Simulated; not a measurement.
# The 2H-MoTe2 monolayer under a gate

Aim: charge, voltage and capacitance of the 2H-MoTe2 monolayer in a field-effect set-up.

Calculated with an electronic-structure code; plane-wave DFT, PBE-D3(BJ), built-in PAW.

## 1. The starting structure

The cell holds 3 atoms: 2 Te and 1 Mo. Cell: a = 3.550 Å, b = 3.550 Å, c = 38.574 Å, α = 90.0°, β = 90.0°, γ = 120.0°. Vacuum lies along c.

## 2. Relaxing the slab

The starting cell is a guess, so the in-plane lattice and the atoms are relaxed first, with the slab cut off from its images along the normal.

File input.yaml:

```yaml
crystal:
  lattice:
    - [3.55, 0.0, 0.0]
    - [-1.775, 3.0743901834, 0.0]
    - [0.0, 0.0, 38.5741026309]
  atoms:
    - { symbol: Te, position: [0.3333333333, 0.6666666667, 0.4510798389] }
    - { symbol: Mo, position: [0.0, 0.0, 0.5] }
    - { symbol: Te, position: [0.3333333333, 0.6666666667, 0.5489201611] }
  periodic: [true, true, false]
kpoints:
  mp_grid: { grid: [12, 12, 1] }
hamiltonian:
  xc: pbe
  dispersion: d3bj
scf:
  occupations: { method: fermi_dirac, width: 0.05 }
  convergence: { dr2_threshold: 1.0e-09 }
relax:
  f_tol: 0.004
  max_steps: 90
  cell: {}
output:
  write_potential: true
  write_density: true
  volumetric_format: npy
```

Started as:

```
$ dft run input.yaml --threads 4 --pin off --max-ram 16384MiB --backend cpu --events-out ev --progress --plain --runs-dir out
```

Numbers of over 12 decimals in the logs are rounded to 6 here.

Log:

```text
Warning: relax.cell: scf.convergence.dr2_threshold = 1e-9 eV is looser than the 1.58122847141e-10 eV advised for a relaxation that steers and ends on the stress (1e-10 eV for each atom of the cell: 3, times the square of relax.cell.stress_2d_tol = 0.05 N/m over 13.8 Å (the atoms' height at the walk's start and 5 Å past either face), 3.630e-2 GPa, over a crystal's default 0.05). What an SCF threshold leaves in a stress goes as its square root, and in the free energy as the threshold itself, and one threshold admits the most on a small cell: [figures from the program's tests cut] Set scf.convergence.dr2_threshold to 1.58122847141e-10 eV or tighter. [rest of the remark cut]
Engine: dft, aarch64-unknown-linux-gnu
Pseudopotentials: kind: paw
Pseudopotential: Te, paw, valence charge 16, recommended cutoff 420 eV (normal), Te.paw
Pseudopotential: Mo, paw, valence charge 14, recommended cutoff 420 eV (normal), Mo.paw
Functional definition: PBE
  parameter kappa = 0.804
  parameter beta = 0.066725
  exchange = pbe_x(kappa = kappa, mu = beta*pi^2/3)
  correlation = pbe_c(beta = beta)
Crystal: 3 atoms, lattice volume = 421.001 Å³
Basis set: ecut = 420 eV, 8151 PW (Γ), exchange–correlation on 48×48×540 points (8 copies of the dense FFT grid, shifted against one another)
Bands: 28, of which v1, the nominal top of the filled ones, is band 23 counted from 1 (22 counted from 0)
Symmetry: 12 space group operations
Space group: P-6m2 (ITA 187), of the structure as read, at distance tolerance 7.5e-5 Å
k-points: 19 of 144 (time reversal used)
Non-local potential: Te, projectors of the file, l = 0: 2, l = 1: 2, l = 2: 2, l = 3: 2
Non-local potential: Mo, projectors of the file, l = 0: 3, l = 1: 2, l = 2: 2, l = 3: 1
PAW form: soft (Blöchl's): semilocal exchange-correlation on the pseudo side does not see the compensation charge
PAW one-centre angular grid: Te, 590 points (default); XC on 64 Gauss nodes
PAW one-centre angular grid: Mo, 590 points (default); XC on 64 Gauss nodes
Initial density: superposition of atomic densities (neutral atoms: chi_scale 0, normalization atom), corrected by the library's trained network
Initial wavefunctions: pseudopotential atomic-orbital guess
Functional: x = pbe(κ = 0.804, μ = 0.219515), c = pbe(β = 0.066725)
SCF iter   1: F=—  HF=-18917.801173 eV  |F-HF|=—  |Δ(HF+E_count)|=         —  Δρ=2.08e-3  dr2=8.99e-3  ethr=1.77e-3  ⟨swp⟩=16.7  Hψ=3997  notcnv=0
preconditioner: auto → Resta (q_TF=auto, 1.886 Å⁻¹)  ε∞=2.2  [insulator: Δε(μ)=1.089 eV  Ē_g=6.966 eV  σ=0.050 eV  W_gap=1.00  n_scr=22 (ndim 8)  ℏωp=7.7 eV  f_vac=0.791  D(μ)=0.00/eV (n_scr^D=0)  ε∞_Penn≈2.2  vacuum switching on, ρ_ref=3.5e-3 e/Å³]
SCF iter   2: F=—  HF=-18917.805295 eV  |F-HF|=—  |Δ(HF+E_count)|=   4.12e-3  Δρ=1.30e-3  dr2=1.07e-2  ethr=1.95e-5  ⟨swp⟩=3.7  Hψ=1407  notcnv=0  defer=3
SCF iter   3: F=—  HF=-18917.807040 eV  |F-HF|=—  |Δ(HF+E_count)|=   1.74e-3  Δρ=1.12e-3  dr2=1.35e-2  ethr=1.95e-5  ⟨swp⟩=3.1  Hψ=832  notcnv=0  defer=3
SCF iter   4: F=—  HF=-18917.806326 eV  |F-HF|=—  |Δ(HF+E_count)|=   7.14e-4  Δρ=4.51e-4  dr2=3.37e-4  ethr=1.95e-5  ⟨swp⟩=2.5  Hψ=681  notcnv=0  defer=3
SCF iter   5: F=—  HF=-18917.806859 eV  |F-HF|=—  |Δ(HF+E_count)|=   5.33e-4  Δρ=4.93e-5  dr2=1.48e-5  ethr=7.32e-7  ⟨swp⟩=3.2  Hψ=986  notcnv=0  defer=3
SCF iter   6: F=—  HF=-18917.806867 eV  |F-HF|=—  |Δ(HF+E_count)|=   7.72e-6  Δρ=2.23e-5  dr2=1.79e-6  ethr=3.23e-8  ⟨swp⟩=2.6  Hψ=877  notcnv=0  defer=3
SCF iter   7: F=—  HF=-18917.806888 eV  |F-HF|=—  |Δ(HF+E_count)|=   2.10e-5  Δρ=6.31e-6  dr2=2.22e-7  ethr=3.89e-9  ⟨swp⟩=2.9  Hψ=1109  notcnv=0  defer=3
SCF iter   8: F=—  HF=-18917.806888 eV  |F-HF|=—  |Δ(HF+E_count)|=   1.56e-8  Δρ=2.79e-6  dr2=4.73e-8  ethr=4.83e-10  ⟨swp⟩=3.3  Hψ=1151  notcnv=0  defer=3
SCF iter   9: F=—  HF=-18917.806888 eV  |F-HF|=—  |Δ(HF+E_count)|=   1.47e-9  Δρ=7.84e-7  dr2=2.43e-9  ethr=1.03e-10  ⟨swp⟩=3.5  Hψ=953  notcnv=0  defer=3
SCF iter  10: F=-18917.806888 eV  HF=-18917.806888 eV  |F-HF|=7.20e-10  |Δ(HF+E_count)|=   1.19e-9  Δρ=1.55e-7  dr2=8.51e-11  ethr=2.17e-12  ⟨swp⟩=12.7  Hψ=3883  notcnv=0
SCF 1 converged in 10 iterations: F = -18917.806888 eV  dr2 = 8.51e-11
  greatest PAW one-centre occupation: 0.998 electrons in one spin orbital (limit 2), on the Mo atom at site 1 (counted from 0), in its partial waves of l = 0
relax step   1: F+E_penalty+E_count = -18917.80688792 eV  Δ(F+E_penalty+E_count) = +0.000e0 eV  max|allowed force component| = 1.057e0 eV/Å  Δτ_max = 0.0000 Å  P = -3.338 N/m  Ω = 421.001 Å³  fix = [c, alpha, beta]  reactions: c -0.000 N/m  (10 SCF iters, accepted)
Crystal: 3 atoms, lattice volume = 415.716 Å³
Basis set: ecut = 420 eV, 8091 PW (Γ), exchange–correlation on 48×48×540 points (8 copies of the dense FFT grid, shifted against one another)
Initial density: handed on by an earlier stage of this run
Initial wavefunctions: those handed on with the density
iter 1 solved again at ethr=6.39e-4 eV; its pass at ethr=3.10e-3 eV (dr2=2.94e-1 eV) is discarded
SCF iter   1: F=—  HF=-18917.746558 eV  |F-HF|=—  |Δ(HF+E_count)|=         —  Δρ=6.44e-3  dr2=2.99e-1  ethr=6.39e-4  ⟨swp⟩=2.0  Hψ=4138  notcnv=0
preconditioner: auto → Resta (q_TF=auto, 1.890 Å⁻¹)  ε∞=2.1  [insulator: Δε(μ)=0.917 eV  Ē_g=7.505 eV  σ=0.050 eV  W_gap=1.00  n_scr=22 (ndim 8)  ℏωp=7.7 eV  f_vac=0.801  D(μ)=0.00/eV (n_scr^D=0)  ε∞_Penn≈2.1  vacuum switching on, ρ_ref=4.1e-3 e/Å³]
SCF iter   2: F=—  HF=-18917.771480 eV  |F-HF|=—  |Δ(HF+E_count)|=   2.49e-2  Δρ=6.59e-3  dr2=5.53e-1  ethr=6.39e-4  ⟨swp⟩=4.1  Hψ=995  notcnv=0
SCF iter   3: F=—  HF=-18917.705233 eV  |F-HF|=—  |Δ(HF+E_count)|=   6.62e-2  Δρ=2.04e-3  dr2=1.09e-2  ethr=6.39e-4  ⟨swp⟩=3.6  Hψ=1038  notcnv=0  defer=4
SCF iter   4: F=—  HF=-18917.702282 eV  |F-HF|=—  |Δ(HF+E_count)|=   2.95e-3  Δρ=5.00e-4  dr2=7.67e-4  ethr=2.36e-5  ⟨swp⟩=3.4  Hψ=981  notcnv=0  defer=5
SCF iter   5: F=—  HF=-18917.702286 eV  |F-HF|=—  |Δ(HF+E_count)|=   4.30e-6  Δρ=1.25e-4  dr2=1.06e-4  ethr=1.67e-6  ⟨swp⟩=3.6  Hψ=1077  notcnv=0  defer=5
SCF iter   6: F=—  HF=-18917.702272 eV  |F-HF|=—  |Δ(HF+E_count)|=   1.44e-5  Δρ=2.73e-5  dr2=2.81e-6  ethr=2.30e-7  ⟨swp⟩=3.0  Hψ=866  notcnv=0  defer=5
SCF iter   7: F=—  HF=-18917.702298 eV  |F-HF|=—  |Δ(HF+E_count)|=   2.62e-5  Δρ=5.44e-6  dr2=2.26e-7  ethr=6.11e-9  ⟨swp⟩=3.5  Hψ=1158  notcnv=0  defer=5
SCF iter   8: F=—  HF=-18917.702298 eV  |F-HF|=—  |Δ(HF+E_count)|=   1.07e-7  Δρ=1.24e-6  dr2=8.53e-9  ethr=4.92e-10  ⟨swp⟩=3.2  Hψ=918  notcnv=0  defer=5
[...]
iter 1 solved again at ethr=2.71e-4 eV; its pass at ethr=3.10e-3 eV (dr2=1.25e-1 eV) is discarded
SCF iter   1: F=—  HF=-18917.931798 eV  |F-HF|=—  |Δ(HF+E_count)|=         —  Δρ=4.41e-3  dr2=1.20e-1  ethr=2.71e-4  ⟨swp⟩=2.5  Hψ=4097  notcnv=0
preconditioner: auto → Resta (q_TF=auto, 1.894 Å⁻¹)  ε∞=2.1  [insulator: Δε(μ)=1.234 eV  Ē_g=7.285 eV  σ=0.050 eV  W_gap=1.00  n_scr=22 (ndim 8)  ℏωp=7.8 eV  f_vac=0.791  D(μ)=0.00/eV (n_scr^D=0)  ε∞_Penn≈2.1  vacuum switching on, ρ_ref=3.8e-3 e/Å³]
SCF iter   2: F=—  HF=-18917.940881 eV  |F-HF|=—  |Δ(HF+E_count)|=   9.08e-3  Δρ=4.42e-3  dr2=2.64e-1  ethr=2.62e-4  ⟨swp⟩=4.1  Hψ=1010  notcnv=0
SCF iter   3: F=—  HF=-18917.913802 eV  |F-HF|=—  |Δ(HF+E_count)|=   2.71e-2  Δρ=1.61e-3  dr2=9.76e-3  ethr=2.62e-4  ⟨swp⟩=3.7  Hψ=1016  notcnv=0  defer=2
SCF iter   4: F=—  HF=-18917.912573 eV  |F-HF|=—  |Δ(HF+E_count)|=   1.23e-3  Δρ=5.27e-4  dr2=5.79e-4  ethr=2.12e-5  ⟨swp⟩=3.1  Hψ=856  notcnv=0  defer=2
SCF iter   5: F=—  HF=-18917.912584 eV  |F-HF|=—  |Δ(HF+E_count)|=   1.10e-5  Δρ=1.45e-4  dr2=1.52e-4  ethr=1.26e-6  ⟨swp⟩=3.6  Hψ=1088  notcnv=0  defer=2
SCF iter   6: F=—  HF=-18917.912569 eV  |F-HF|=—  |Δ(HF+E_count)|=   1.48e-5  Δρ=3.08e-5  dr2=4.33e-6  ethr=3.31e-7  ⟨swp⟩=2.9  Hψ=675  notcnv=0  defer=2
SCF iter   7: F=—  HF=-18917.912597 eV  |F-HF|=—  |Δ(HF+E_count)|=   2.80e-5  Δρ=1.03e-5  dr2=5.22e-7  ethr=9.41e-9  ⟨swp⟩=3.7  Hψ=1252  notcnv=0  defer=2
SCF iter   8: F=—  HF=-18917.912597 eV  |F-HF|=—  |Δ(HF+E_count)|=   6.22e-8  Δρ=2.99e-6  dr2=7.02e-8  ethr=1.14e-9  ⟨swp⟩=3.8  Hψ=1190  notcnv=0  defer=2
SCF iter   9: F=-18917.912597 eV  HF=-18917.912597 eV  |F-HF|=1.43e-9  |Δ(HF+E_count)|=   1.51e-9  Δρ=4.15e-7  dr2=4.31e-10  ethr=2.17e-12  ⟨swp⟩=12.5  Hψ=5014  notcnv=0
SCF 3 converged in 9 iterations: F = -18917.912597 eV  dr2 = 4.31e-10
relax step   3: F+E_penalty+E_count = -18917.91259681 eV  Δ(F+E_penalty+E_count) = -1.057e-1 eV  max|allowed force component| = 1.817e-1 eV/Å  Δτ_max = 0.0586 Å  P = -0.522 N/m  Ω = 411.416 Å³  energy of the carried Pulay correction = +3.189e-4 eV  fix = [c, alpha, beta]  reactions: c -0.000 N/m  (9 SCF iters, accepted)
[...]
relax step   4: F+E_penalty+E_count = -18917.91522795 eV  Δ(F+E_penalty+E_count) = -2.631e-3 eV  max|allowed force component| = 2.446e-2 eV/Å  Δτ_max = 0.0130 Å  P = +0.078 N/m  Ω = 409.977 Å³  energy of the carried Pulay correction = +3.674e-4 eV  fix = [c, alpha, beta]  reactions: c +0.000 N/m  (8 SCF iters, accepted)
[...]
relax step   5: F+E_penalty+E_count = -18917.91527034 eV  Δ(F+E_penalty+E_count) = -4.239e-5 eV  max|allowed force component| = 1.325e-3 eV/Å  Δτ_max = 0.0016 Å  P = +0.003 N/m  Ω = 410.151 Å³  energy of the carried Pulay correction = +3.615e-4 eV  fix = [c, alpha, beta]  reactions: c +0.000 N/m  (6 SCF iters, accepted)
Initial wavefunctions: pseudopotential atomic-orbital guess (no wavefunctions were taken with the density)
iter 1 solved again at ethr=1.67e-7 eV; its pass at ethr=3.10e-3 eV (dr2=7.68e-5 eV) is discarded
SCF iter   1: F=—  HF=-18917.914864 eV  |F-HF|=—  |Δ(HF+E_count)|=         —  Δρ=1.48e-5  dr2=1.27e-7  ethr=1.67e-7  ⟨swp⟩=6.7  Hψ=6447  notcnv=0
preconditioner: auto → Resta (q_TF=auto, 1.895 Å⁻¹)  ε∞=2.1  [insulator: Δε(μ)=1.189 eV  Ē_g=7.279 eV  σ=0.050 eV  W_gap=1.00  n_scr=22 (ndim 8)  ℏωp=7.8 eV  f_vac=0.793  D(μ)=0.00/eV (n_scr^D=0)  ε∞_Penn≈2.1  vacuum switching on, ρ_ref=3.8e-3 e/Å³]
SCF iter   2: F=—  HF=-18917.914891 eV  |F-HF|=—  |Δ(HF+E_count)|=   2.75e-5  Δρ=7.32e-6  dr2=2.99e-8  ethr=2.77e-10  ⟨swp⟩=4.1  Hψ=1343  notcnv=0
SCF iter   3: F=—  HF=-18917.914891 eV  |F-HF|=—  |Δ(HF+E_count)|=   5.02e-8  Δρ=1.39e-6  dr2=8.58e-9  ethr=6.50e-11  ⟨swp⟩=2.8  Hψ=1055  notcnv=0
SCF iter   4: F=—  HF=-18917.914891 eV  |F-HF|=—  |Δ(HF+E_count)|=   3.46e-9  Δρ=1.42e-6  dr2=2.64e-8  ethr=1.86e-11  ⟨swp⟩=3.9  Hψ=1237  notcnv=0  recentre
SCF iter   5: F=-18917.914891 eV  HF=-18917.914891 eV  |F-HF|=3.46e-10  |Δ(HF+E_count)|=   2.50e-9  Δρ=3.34e-7  dr2=4.05e-10  ethr=2.17e-12  ⟨swp⟩=16.6  Hψ=5053  notcnv=0
SCF 6 converged in 5 iterations: F = -18917.914891 eV  dr2 = 4.05e-10
relax step   6: F+E_penalty+E_count = -18917.91489131 eV  Δ(F+E_penalty+E_count) = +3.790e-4 eV  max|allowed force component| = 1.262e-3 eV/Å  Δτ_max = 0.0000 Å  P = +0.004 N/m  Ω = 410.151 Å³  fix = [c, alpha, beta]  reactions: c +0.000 N/m  stress off target by 4.43e-3 N/m on what of the cell is left free  SCF on the basis re-selected at this cell (its energy is not comparable with the rows above)  (5 SCF iters)
basis re-selected at this cell: Δ(F+E_penalty+E_count) = +3.790e-4 eV, ΔP = +0.001 N/m vs the last step (what re-selecting the basis moved, of the pressure what is left beyond the Pulay correction that the steps carried, after the strain that the cell walked since its last selection, with what the two solves' SCF thresholds leave and, on support functions, any second-order correction that the steps lacked; it is no m [...]
WARN: The output density's exchange-correlation potential varies sharply where the density is thin. Do not read a vacuum level from v_tot or v_xc, or from such a field of the output density. On a cell that repeats whose density bears no net charge and no dipole along the vacuum's axis use v_es (v_loc + v_h of the components); under efield.dipole_correction with no amplitude use v_es + v_field, which holds any externa [...]
SCF converged after 5 iterations
Free energy (F): -18917.914891 eV
Harris-Foulkes:  -18917.914891 eV  (|F-HF|=3.46e-10)
Internal energy: -18917.914891 eV  (E = F + TS)
E sigma→0 (E₀):  -18917.914891 eV
Entropy (-TS):   -0.000001 eV (-0.000 meV/atom)
Fermi energy:    -4.247666 eV
--- Per-component energies (eV) ---
  E_band       = -1359.849080
  E_kinetic    = 804.281378
  E_local      = -143680.461278  (includes V_loc(G=0)·N_el)
  E_nonlocal   = -476.340019
  E_hartree    = 71668.009396
  E_xc         = -432.639022
  E_vxc        = -438.086825  (∫ρ·V_xc dr)
  E_paw        = -12526.997033  (= ΣΔE_a)
  E_vpaw       = -905.258206  (= ΣTr[D̂ρ^β])
  E_aug_tail   = -0.000305  (compensation charges beyond the density's cutoff)
  E_ewald      = 65727.433588
  E_disp       = -1.201596  (pairwise vdW)
  E_smearing   = -0.000001  (= −TS)
  E_closure    = 0.000000  (closes the sum)
  Σ components = -18917.914891   (vs F -18917.914891, Δ=0.00e0)
--- Forces (eV/Å), atoms counted from 1 ---
  atom   1  Te     0.00000000    -0.00000000     0.00126230
  atom   2  Mo     0.00000000     0.00000000     0.00000000
  atom   3  Te     0.00000000    -0.00000000    -0.00126230
  max |Σ_I F_I| component: 3.24e-17 eV/Å
--- 2D stress c σ (N/m, compression-positive) ---
        0.004434       0.000000      -0.000000
        0.000000       0.004434      -0.000000
       -0.000000      -0.000000       0.000000
  P = ½ c Tr σ = 0.0044 N/m
--- Band table (eV; the first three rows and the last of 19) ---
  k-point 0: bands = [... 19 lower, -6.4216, -5.6448, -5.6448, -5.4067, -1.6286, -1.6286, -1.3552, -1.3552, ... 1 higher]
  k-point 1: bands = [... 19 lower, -6.3395, -5.7749, -5.5873, -5.4067, -2.0436, -1.9439, -1.5712, -1.5510, ... 1 higher]
  k-point 2: bands = [... 19 lower, -6.1073, -6.0949, -5.6723, -5.4642, -2.8434, -2.5859, -2.0660, -1.3848, ... 1 higher]
  k-point 18: bands = [... 19 lower, -7.8619, -7.7546, -6.6291, -4.8254, -3.6360, -3.0128, -2.2227, -0.6661, ... 1 higher]
  the weakly bound empty levels are not read free of the cell's end (no_gap_told)
--- Relaxed structure (5 steps of the walk, 4 accepted, 1 SCFs on fresh bases) ---
  F+E_penalty+E_count = -18917.91489131 eV   max|allowed force component| = 1.262e-3 eV/Å   (the final SCF, on the basis selected at the relaxed cell)
  cell:  # Å, volume = 410.1512 Å³
    - [3.503957, 0.0, 0]
    - [-1.751978, 3.034516, 0]
    - [0, 0, 38.5741026309]
  atoms:
    - { symbol: Te, position: [0.333333, 0.666667, 0.452895] }
    - { symbol: Mo, position: [0, -2.8783559898885975e-17, 0.5] }
    - { symbol: Te, position: [0.333333, 0.666667, 0.547105] }
```

It took 36 s on 4 threads of Arm Neoverse V1, shared host; peak memory 0.74 GiB.

Relaxation path:

```
step  energy less that of the first step (eV)  largest force component (eV/Å)  volume (Å³)
   1                                   0.0000                          1.0569       421.00
   2                                   0.1046                          1.8834       415.72
   3                                  -0.1057                          0.1817       411.42
   4                                  -0.1083                          0.0245       409.98
   5                                  -0.1084                          0.0013       410.15
  6*                                  -0.1080                          0.0013       410.15
```

Relaxation steps marked * repeat the geometry before them on a plane-wave basis chosen anew for their cell, so energy and pressure can jump there. Relaxation step 2 was tried and not accepted.

The run keeps the 12 symmetry operations that it works with, so distortions that break them were not tested.

```
cell as run  before  after  change
      a (Å)   3.550  3.504  -1.3 %
      b (Å)   3.550  3.504  -1.3 %
```

The atoms that moved most (Å, along periodic axes as changes of fractional coordinates times the final cell, across vacuum about the mean position):

```
atom     dx     dy      dz  length
 Te3  0.000  0.000  -0.070   0.070
 Te1  0.000  0.000   0.070   0.070
```

Final coordinates:

```xyz
3
Lattice="3.5040 0.0000 0.0000 -1.7520 3.0345 0.0000 0.0000 0.0000 38.5741" Properties=species:S:1:pos:R:3
Te    0.0000    2.0230   17.4700
Mo    0.0000    0.0000   19.2871
Te    0.0000    2.0230   21.1041
```

The lattice constant a goes from 3.550 to 3.504 Å.

(Continued in part 2 of 4.)

[Logs are printed without paths, hosts, clocks, repeated set-up lines and the standing remarks that a program may print on its own settings, such as how far it seeks lower states.]

[Hosts, paths, dates, database ids (printed as entryN), source tags and the programs' standing remarks are cut or masked in the printed files.]

[Maps of the electrostatic potential energy from the program leave out the sawtooth potential of an applied field or a dipole correction, so their vacuum need not be flat; planar profiles and work functions include it.]
